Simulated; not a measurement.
HfOTe (Janus 2H monolayer): the band gap by level of theory

All numbers come from an electronic-structure code. The cell comes from a prototype generator: it can be a known phase or a hypothetical one. No magnetic order is allowed.

A free-standing Janus 2H monolayer of HfOTe, relaxed with r2SCAN. The sheet's in-plane cell has a = 3.449 Å, b = 3.449 Å (γ = 120.0°), and its outermost atoms lie 2.94 Å apart along the normal. Hf has 3 O at 2.16 Å and 3 Te at 2.89 Å; O has 3 Hf at 2.16 Å and 1 Te at 2.94 Å; Te has 3 Hf at 2.89 Å and 1 O at 2.94 Å.

Relaxed lattice by functional, symmetry kept:
```
functional   k mesh  a (Å)  thickness (Å)
       PBE  12×12×1  3.445           2.99
    r2SCAN  12×12×1  3.449           2.94
    PBEsol  12×12×1  3.379           3.01
       LDA  12×12×1  3.352           2.98
```

Band edges at fixed r2SCAN geometry:
```
  level   k mesh             gap (eV)  kind  edges  least direct gap (eV)       rough cost
    LDA  12×12×1  none (overlap 0.47)     –      –                      –  25 core-seconds
    PBE  12×12×1  none (overlap 0.44)     –      –                      –  30 core-seconds
PBE+SOC  12×12×1  none (overlap 0.66)     –      –                      –   3 core-minutes
 r2SCAN  12×12×1  none (overlap 0.28)     –      –                      –  60 core-seconds
```
All runs use a smearing of 0.02 eV.
Wave cutoffs: 420 eV, 500 eV (r2SCAN).
Costs come from shared machines and give only the order; PBE's includes the band path. The runs had 4 threads of Arm Neoverse V1, on a shared host.

With r2SCAN the bands overlap by 0.28 eV (counted from 1, band 24 peaks at Γ and band 25 bottoms out at K): no gap. PBE+SOC gives no gap: the lowest nominally empty band dips 0.66 eV below the top of the last filled one (its bottom at K, the top at Γ), so the cell is a metal or semimetal at this level.

No level opens a gap, but no hybrid is among them, and semilocal functionals can close a real gap.

Only the levels marked +SOC include spin-orbit coupling.

For some runs the program warns that the potential is rough where the density is thin, which bears on empty states near the vacuum.
